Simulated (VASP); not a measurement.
# CaO in VASP: relaxation of the atoms with r2SCAN+rVV10

Aim: the relaxation of the atoms of CaO with r2SCAN+rVV10.

All numbers are computed with VASP 6.6.1; they aren't measurements. Logs are shortened: lines on timing, memory, paths and dates and some standing lists are left out, and cuts for length are marked.

## (1) The structure

The cell holds a slab with vacuum, 12 atoms: a = 3.389 Å, b = 3.389 Å, c = 25.983 Å, α = 90.00°, β = 90.00°, γ = 90.00°.

The cell was built by a generator and needn't be a form met in nature.

## (2) Relaxation of the atoms, r2SCAN+rVV10

INCAR

```
SYSTEM = CaO
PREC = Accurate ; ENCUT = 520
EDIFF = 1E-6 ; ISMEAR = 0
SIGMA = 0.03 ; LREAL = .False.
LASPH = .True. ; NELM = 120
ALGO = Normal ; ISIF = 2
LWAVE = .False. ; LCHARG = .False.
LDIPOL = .True. ; IDIPOL = 3
DIPOL = 0.5 0.5 0.500 ; METAGGA = R2SCAN
LMIXTAU = .True. ; LUSE_VDW = .True.
IVDW_NL = 2 ; BPARAM = 11.95
CPARAM = 0.0093 ; IBRION = 2
NSW = 90 ; EDIFFG = -0.01
KPAR = 4
```

KPOINTS

```
Automatic mesh
0
Gamma
  9 9 1
  0 0 0
```

POSCAR

```
CaO
1.0
    3.3893042100      0.0000000000      0.0000000000
    0.0000000000      3.3893042100      0.0000000000
    0.0000000000      0.0000000000     25.9830000000
Ca O
6 6
Direct
    0.0000000000      0.0000000000      0.2694069200
    0.5000000000      0.5000000000      0.3616441500
    0.0000000000      0.0000000000      0.4538813800
    0.5000000000      0.5000000000      0.5461186200
    0.0000000000      0.0000000000      0.6383558500
    0.5000000000      0.5000000000      0.7305930800
    0.5000000000      0.5000000000      0.2694069200
    0.0000000000      0.0000000000      0.3616441500
    0.5000000000      0.5000000000      0.4538813800
    0.0000000000      0.0000000000      0.5461186200
    0.5000000000      0.5000000000      0.6383558500
    0.0000000000      0.0000000000      0.7305930800
```

Potentials or basis: VASP PAW PBE potentials, release 64 (Ca_sv, O).

Command:

```sh
$ cat potpaw_PBE.64/Ca_sv/POTCAR potpaw_PBE.64/O/POTCAR > POTCAR
$ mpirun -np 4 vasp_std > vasp.out
```

OUTCAR:

```text
SYSTEM = CaO
   PREC = Accurate
   ENCUT = 520
   EDIFF = 1E-6
   ISMEAR = 0
   LREAL = .False.
   LASPH = .True.
   NELM = 120
   ISIF = 2
   METAGGA = R2SCAN
   IVDW_NL = 2
   BPARAM = 11.95
   IBRION = 2
   NSW = 90
   EDIFFG = -0.01

 ion  position               nearest neighbor table
   1  0.000  0.000  0.269-   8 2.40   7 2.40   7 2.40   7 2.40   7 2.40
   2  0.500  0.500  0.362-   7 2.40   9 2.40   8 2.40   8 2.40   8 2.40   8 2.40
   3  0.000  0.000  0.454-   8 2.40   9 2.40   9 2.40   9 2.40   9 2.40  10 2.40
   4  0.500  0.500  0.546-  11 2.40  10 2.40  10 2.40  10 2.40  10 2.40   9 2.40
   5  0.000  0.000  0.638-  10 2.40  12 2.40  11 2.40  11 2.40  11 2.40  11 2.40
   6  0.500  0.500  0.731-  11 2.40  12 2.40  12 2.40  12 2.40  12 2.40
   7  0.500  0.500  0.269-   2 2.40   1 2.40   1 2.40   1 2.40   1 2.40
   8  0.000  0.000  0.362-   1 2.40   3 2.40   2 2.40   2 2.40   2 2.40   2 2.40
   9  0.500  0.500  0.454-   2 2.40   3 2.40   3 2.40   3 2.40   3 2.40   4 2.40
  10  0.000  0.000  0.546-   5 2.40   4 2.40   4 2.40   4 2.40   4 2.40   3 2.40
  11  0.500  0.500  0.638-   4 2.40   6 2.40   5 2.40   5 2.40   5 2.40   5 2.40
  12  0.000  0.000  0.731-   5 2.40   6 2.40   6 2.40   6 2.40   6 2.40

  LATTYP: Found a simple tetragonal cell.
 ALAT       =     3.3893042100
 C/A-ratio  =     7.6661752354

  Lattice vectors:

 A1 = (   3.3893042100,   0.0000000000,   0.0000000000)
 A2 = (   0.0000000000,   3.3893042100,   0.0000000000)
 A3 = (   0.0000000000,   0.0000000000,  25.9830000000)

Analysis of symmetry for initial positions (statically):
=====================================================================
 Subroutine PRICEL returns:
 Original cell was already a primitive cell.

 Routine SETGRP: Setting up the symmetry group for a
 simple tetragonal supercell.

 Subroutine GETGRP returns: Found 16 space group operations
 (whereof  8 operations were pure point group operations)
 out of a pool of 16 trial point group operations.

The static configuration has the point symmetry C_4v.
 The point group associated with its full space group is D_4h.

Analysis of symmetry for dynamics (positions and initial velocities):
=====================================================================
 Subroutine PRICEL returns:
 Original cell was already a primitive cell.

 Routine SETGRP: Setting up the symmetry group for a
 simple tetragonal supercell.

 Subroutine GETGRP returns: Found 16 space group operations
 (whereof  8 operations were pure point group operations)
 out of a pool of 16 trial point group operations.

The dynamic configuration has the point symmetry C_4v.
 The point group associated with its full space group is D_4h.

 Subroutine INISYM returns: Found 16 space group operations
 (whereof  8 operations are pure point group operations),
 and found     1 'primitive' translations

----------------------------------------------------------------------------------------

                                     Primitive cell

  volume of cell :     298.4767

  direct lattice vectors                    reciprocal lattice vectors
     3.389304210  0.000000000  0.000000000     0.295045808  0.000000000  0.000000000
     0.000000000  3.389304210  0.000000000     0.000000000  0.295045808  0.000000000
     0.000000000  0.000000000 25.983000000     0.000000000  0.000000000  0.038486703

  length of vectors
     3.389304210  3.389304210 25.983000000     0.295045808  0.295045808  0.038486703

  position of ions in fractional coordinates (direct lattice)
     0.000000000  0.000000000  0.269406920
     0.500000000  0.500000000  0.361644150
     0.000000000  0.000000000  0.453881380
     0.500000000  0.500000000  0.546118620
     0.000000000  0.000000000  0.638355850
     0.500000000  0.500000000  0.730593080
     0.500000000  0.500000000  0.269406920
     0.000000000  0.000000000  0.361644150
     0.500000000  0.500000000  0.453881380
     0.000000000  0.000000000  0.546118620
     0.500000000  0.500000000  0.638355850
     0.000000000  0.000000000  0.730593080

  ion indices of the primitive-cell ions
   primitive index   ion index
                 1           1
                 2           2
                 3           3
                 4           4
                 5           5
                 6           6
                 7           7
                 8           8
                 9           9
                10          10
                11          11
                12          12

----------------------------------------------------------------------------------------

 KPOINTS: Automatic mesh

Automatic generation of k-mesh.
 Grid dimensions read from file:
 generate k-points for:    9    9    1

 Generating k-lattice:

  Cartesian coordinates                     Fractional coordinates (reciprocal lattice)
     0.032782868  0.000000000  0.000000000     0.111111111  0.000000000  0.000000000
     0.000000000  0.032782868  0.000000000     0.000000000  0.111111111  0.000000000
     0.000000000  0.000000000  0.038486703     0.000000000  0.000000000  1.000000000

  Length of vectors
     0.032782868  0.032782868  0.038486703

  Shift w.r.t. Gamma in fractional coordinates (k-lattice)
     0.000000000  0.000000000  0.000000000

 Subroutine IBZKPT returns following result:
 ===========================================

 Found     15 irreducible k-points:

 Following reciprocal coordinates:
            Coordinates               Weight
  0.000000  0.000000  0.000000      1.000000
  0.111111  0.000000  0.000000      4.000000
  0.222222  0.000000  0.000000      4.000000
  0.333333  0.000000  0.000000      4.000000
  0.444444  0.000000  0.000000      4.000000
  0.111111  0.111111  0.000000      4.000000
  0.222222  0.111111  0.000000      8.000000
  0.333333  0.111111  0.000000      8.000000
  0.444444  0.111111  0.000000      8.000000
  0.222222  0.222222  0.000000      4.000000
  0.333333  0.222222  0.000000      8.000000
  0.444444  0.222222  0.000000      8.000000
  0.333333  0.333333  0.000000      4.000000
  0.444444  0.333333  0.000000      8.000000
  0.444444  0.444444  0.000000      4.000000
   k-points           NKPTS =     15   k-points in BZ     NKDIM =     15   number of bands    NBANDS=     57
   number of dos      NEDOS =    301   number of ions     NIONS =     12
   total plane-waves  NPLWV = 153664
   dimension x,y,z NGX =    28 NGY =   28 NGZ =  196
   dimension x,y,z NGXF=    56 NGYF=   56 NGZF=  392
   ions per type =               6   6
   NGX,Y,Z   is equivalent  to a cutoff of  13.73, 13.73, 12.54 a.u.
   NGXF,Y,Z  is equivalent  to a cutoff of  27.47, 27.47, 25.08 a.u.
 SYSTEM =  CaO
   PREC   = accura    normal or accurate (medium, high low for compatibility)
   ISTART =      0    job   : 0-new  1-cont  2-samecut
   ICHARG =      2    charge: 1-file 2-atom 10-const
   ISPIN  =      1    spin polarized calculation?
   LNONCOLLINEAR =      F non collinear calculations
   LSORBIT =      F    spin-orbit coupling
   LASPH  =      T    aspherical Exc in radial PAW
   ENCUT  =  520.0 eV  38.22 Ry    6.18 a.u.   6.30  6.30 48.31*2*pi/ulx,y,z
   NELM   =    120;   NELMIN=  2; NELMDL= -5     # of ELM steps
   EDIFF  = 0.1E-05   stopping-criterion for ELM
   LREAL  =      F    real-space projection
   EDIFFG = -.1E-01   stopping-criterion for IOM
   NSW    =     90    number of steps for IOM
   IBRION =      2    ionic relax: 0-MD 1-quasi-New 2-CG
   NFREE  =      1    steps in history (QN), initial steepest desc. (CG)
   ISIF   =      2    stress and relaxation
   ISYM   =      2    0-nonsym 1-usesym 2-fastsym
   POTIM  = 0.5000    time-step for ionic-motion
   TEBEG  =    0.0;   TEEND  =   0.0 temperature during run
   PSTRESS=    0.0 pullay stress
   NELECT =      96.0000    total number of electrons
   NUPDOWN=      -1.0000    fix difference up-down
   EMIN   =  10.00;   EMAX   =-10.00  energy-range for DOS
   EFERMI =   0.00;   METHOD = LEGACY
   ISMEAR =     0;   SIGMA  =   0.03  broadening in eV -4-tet -1-fermi 0-gaus
   EFERMI_NEDOS =   21; number of points for ismear=-14 and -15
   IALGO  =     38    algorithm
   IMIX   =      4    mixing-type and parameters
     AMIX     =   0.40;   BMIX     =  1.00
     AMIX_MAG =   1.60;   BMIX_MAG =  1.00
  volume/ion in A,a.u.               =      24.87       167.85
  Fermi-wavevector in a.u.,A,eV,Ry     =   1.121661  2.119633 17.117820  1.258124
  Thomas-Fermi vector in A             =   2.258316
   LORBIT       =      0    0 simple, 1 ext, 2 COOP (PROOUT), +10 PAW based schemes
   METAGGA = R2SCAN    functional components
   LHFCALC =     F    Hartree Fock is set to
   AEXX    =    0.0000 exact exchange contribution
   IVDW_NL    =     2    kernel type
   BPARAM     =11.9500
   IVDW    =     0    specifies the selected vdW correction
   LEPSILON=     F    determine dielectric tensor
   LRPA    =     F    only Hartree local field effects (RPA)
 conjugate gradient relaxation of ions
 non-spin polarized calculation
 Gauss-broadening in eV      SIGMA  =   0.03
  energy-cutoff  :      520.00
  volume of cell :      298.48
 maximum number of plane-waves:      8080
 NGX is ok and might be reduce to    28
   NGX = 13   NGY = 13   NGZ = 97

--------------------------------------- Ionic step        1  -------------------------------------------

 number of electron      95.9999990 magnetization

 Free energy of the ion-electron system (eV)
  ---------------------------------------------------
  ext. energy  EPLUGINS =         0.00000000
  ---------------------------------------------------
  free energy    TOTEN  =      -112.85597087 eV

  energy without entropy =     -112.85597087  energy(sigma->0) =     -112.85597087

------------------------ aborting loop because EDIFF is reached ----------------------------------------

  FORCE on cell =-STRESS in cart. coord.  units (eV):
  Direction    XX          YY          ZZ          XY          YZ          ZX
  --------------------------------------------------------------------------------------
  -------------------------------------------------------------------------------------
  Total       -3.0916832     -3.0916832     -1.0249729      0.0000000      0.0000000      0.0000000
  in kB      -16.5956848    -16.5956848     -5.5018982      0.0000000      0.0000000      0.0000000
  external PRESSURE =     -12.8977560 kB  Pullay stress =       0.0000000 kB
[... 119 lines left out ...]
  FREE ENERGIE OF THE ION-ELECTRON SYSTEM (eV)
  ---------------------------------------------------
  free  energy   TOTEN  =      -112.8656644532 eV

  energy  without entropy=     -112.8656644532  energy(sigma->0) =     -112.86566445

 vacuum level on the upper side and lower side of the slab       (xc-potential included)        -0.019        -0.019

[... ionic steps 4 to 14 ...]

--------------------------------------- Ionic step       15  -------------------------------------------

 number of electron      95.9999986 magnetization

------------------------ aborting loop because EDIFF is reached ----------------------------------------
[... 87 lines left out ...]
--------------------------------------- Ionic step       17  -------------------------------------------

 number of electron      95.9999985 magnetization

 dipolmoment           0.000000      0.000000      0.000000 electrons x Angstroem

 Free energy of the ion-electron system (eV)
  ---------------------------------------------------
  ext. energy  EPLUGINS =         0.00000000
  ---------------------------------------------------
  free energy    TOTEN  =      -112.86916341 eV

  energy without entropy =     -112.86916341  energy(sigma->0) =     -112.86916341

 E-fermi :  -0.5482     XC(G=0):  -6.6579

 val. band max:       -0.7003858773   @ k =   0.0000   0.0000   0.0000
 cond. band min:       2.6438692441   @ k =   0.0000   0.0000   0.0000
 fundamental gap:      3.3442551215
 Fermi energy:        -0.5481597461

 k-point     1 :       0.0000    0.0000    0.0000
  band No.  band energies     occupation
      1     -40.1814      2.00000
      2     -40.1814      2.00000
      3     -39.8165      2.00000
      4     -39.7525      2.00000
      5     -39.6433      2.00000
      6     -39.6391      2.00000
[... 889 lines left out ...]
     56       6.3494      0.00000
     57       6.8936      0.00000

------------------------ aborting loop because EDIFF is reached ----------------------------------------

 vacuum level on the upper side and lower side of the slab       (xc-potential included)         0.076         0.076

  FORCE on cell =-STRESS in cart. coord.  units (eV):
  Direction    XX          YY          ZZ          XY          YZ          ZX
  --------------------------------------------------------------------------------------
  -------------------------------------------------------------------------------------
  Total       -2.7951228     -2.7951228     -0.1117554      0.0000000      0.0000000      0.0000000
  in kB      -15.0037934    -15.0037934     -0.5998862      0.0000000      0.0000000      0.0000000
  external PRESSURE =     -10.2024910 kB  Pullay stress =       0.0000000 kB
[... 27 lines left out ...]
  FREE ENERGIE OF THE ION-ELECTRON SYSTEM (eV)
  ---------------------------------------------------
  free  energy   TOTEN  =      -112.8691634061 eV

  energy  without entropy=     -112.8691634061  energy(sigma->0) =     -112.86916341

 reached required accuracy - stopping structural energy minimisation

 vacuum level on the upper side and lower side of the slab         3.665         3.665
```

Wall time 1.5 h (4 MPI ranks of Intel Xeon 6975P-C (Granite Rapids), shared host); peak memory 1.1 GiB.

Results:

```
Free energy               : -112.8692 eV
Energy gained by relaxing : 1.1 meV/atom
Ionic steps               : 17
Band gap on the k mesh    : 3.34 eV, direct
```

Forces in eV/Å, atoms in the order of the input:
```
Ca   0.000  0.000  0.003
Ca   0.000  0.000 -0.001
Ca   0.000  0.000  0.002
Ca   0.000  0.000 -0.002
Ca   0.000  0.000  0.001
Ca   0.000  0.000 -0.003
O    0.000  0.000 -0.001
O    0.000  0.000 -0.003
O    0.000  0.000  0.000
O    0.000  0.000  0.000
O    0.000  0.000  0.003
O    0.000  0.000  0.001
```

Step by step:
```csv
step,energy change (eV),largest force (eV/Å),pressure (GPa)
1,0.0000,0.2629,-1.29
2,-0.0080,0.1236,-1.24
3,-0.0097,0.1069,-1.22
4,-0.0105,0.1361,-1.20
5,-0.0106,0.1178,-1.21
6,-0.0124,0.0483,-1.16
7,-0.0125,0.0323,-1.15
8,-0.0127,0.0135,-1.12
9,-0.0127,0.0172,-1.12
10,-0.0128,0.0158,-1.11
11,-0.0128,0.0181,-1.09
12,-0.0130,0.0167,-1.08
13,-0.0131,0.0193,-1.06
14,-0.0131,0.0146,-1.05
15,-0.0132,0.0115,-1.04
16,-0.0132,0.0120,-1.02
17,-0.0132,0.0028,-1.02
```

Final structure:
```yaml
crystal:
  lattice:
    - [3.38930, 0.00000, 0.00000]
    - [0.00000, 3.38930, 0.00000]
    - [0.00000, 0.00000, 25.98300]
  atoms:
    - { symbol: Ca, position: [0.00000, 0.00000, 0.27012] }
    - { symbol: Ca, position: [0.50000, 0.50000, 0.36155] }
    - { symbol: Ca, position: [0.00000, 0.00000, 0.45384] }
    - { symbol: Ca, position: [0.50000, 0.50000, 0.54616] }
    - { symbol: Ca, position: [0.00000, 0.00000, 0.63845] }
    - { symbol: Ca, position: [0.50000, 0.50000, 0.72988] }
    - { symbol: O, position: [0.50000, 0.50000, 0.27102] }
    - { symbol: O, position: [0.00000, 0.00000, 0.36117] }
    - { symbol: O, position: [0.50000, 0.50000, 0.45400] }
    - { symbol: O, position: [0.00000, 0.00000, 0.54600] }
    - { symbol: O, position: [0.50000, 0.50000, 0.63883] }
    - { symbol: O, position: [0.00000, 0.00000, 0.72898] }
```

Caveat: the PAW data sets were made with another functional, which shifts forces and pressure a little. r2SCAN opens gaps a little over a GGA but as a rule still falls short of measured ones.
